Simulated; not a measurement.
# InP (wurtzite): G0W0 against its settings

Wurtzite InP, relaxed with r2SCAN; one-shot G0W0 without spin-orbit coupling. These are computed values for a spin-unpolarised cell that may be hypothetical; none is a measurement.

```xyz
4
Lattice="4.1703 0.0000 0.0000 -2.0851 3.6115 0.0000 0.0000 0.0000 6.8449" Properties=species:S:1:pos:R:3 pbc="T T T"
In    0.0000    2.4077    0.0017
In    2.0851    1.2038    3.4241
P     0.0000    2.4077    2.5651
P     2.0851    1.2038    5.9876
```

Gaps are read over the mesh points alone. G0W0 here is at a finite number of bands, screening cutoff and k mesh, not at the basis limit.
```
 start       potentials      frequency model   mesh  empty bands  screening cutoff (eV)  Kohn-Sham gap (eV)  G0W0 gap (eV)
r2SCAN              PAW  contour deformation  6×6×2          234                    100                1.10           1.41
r2SCAN              PAW  contour deformation  6×6×2          565                    180                1.10           1.39
r2SCAN              PAW  contour deformation  6×6×2         1096                    260                1.10           1.39
 HSE06              PAW  contour deformation  6×6×2          565                    180                1.42           1.56
   PBE              PAW  contour deformation  6×6×2          565                    180                0.65           1.11
  PBE0              PAW  contour deformation  6×6×2          565                    180                2.03           1.73
r2SCAN              PAW     Godby-Needs pole  6×6×2          565                    180                1.10           1.42
r2SCAN              PAW  contour deformation  6×6×4          167                     80                1.09           1.42
r2SCAN  norm-conserving  contour deformation  6×6×2          565                    180                1.09           1.43
```

G0W0 moves the gap on the mesh from 1.10 eV (r2SCAN) to 1.39 eV (direct at Γ). Renormalisation factors Z lie between 0.73 and 0.78.

Raising bands and cutoff together moves the gap by -0.02 eV (100 to 180 eV), then 0.00 eV (180 to 260 eV); the last step is small, which bounds nothing strictly. Starting from HSE06 (1.42 eV against r2SCAN's 1.10 eV) gives 1.56 eV, +0.17 eV from G0W0@r2SCAN at the same screening cutoff. Starting from PBE (0.65 eV against r2SCAN's 1.10 eV) gives 1.11 eV, -0.28 eV from G0W0@r2SCAN at the same screening cutoff. Starting from PBE0 (2.03 eV against r2SCAN's 1.10 eV) gives 1.73 eV, +0.34 eV from G0W0@r2SCAN at the same screening cutoff. The Godby-Needs plasmon pole differs from contour deformation by +0.03 eV. Norm-conserving potentials (wave cutoff 1220 eV against 500 eV) shift the quasiparticle gap by +0.04 eV and the r2SCAN gap by -0.01 eV. r2SCAN runs take a wave cutoff of 500 eV.

The program warns that the k mesh is coarse for exact exchange in some of these runs, so their gaps aren't converged.

With a shallow d shell on the cation, G0W0 converges slowly in bands and cutoff, so these values are in doubt.

Cost: 9 timed runs behind this (inputs of 4 atoms) took 13 to 70 s of wall time each (median 40 s), on one NVIDIA H100 GPU, with 2 threads of AMD EPYC 7R13 (Zen 3). The hosts were shared, so the times are rough. The program was a development build.
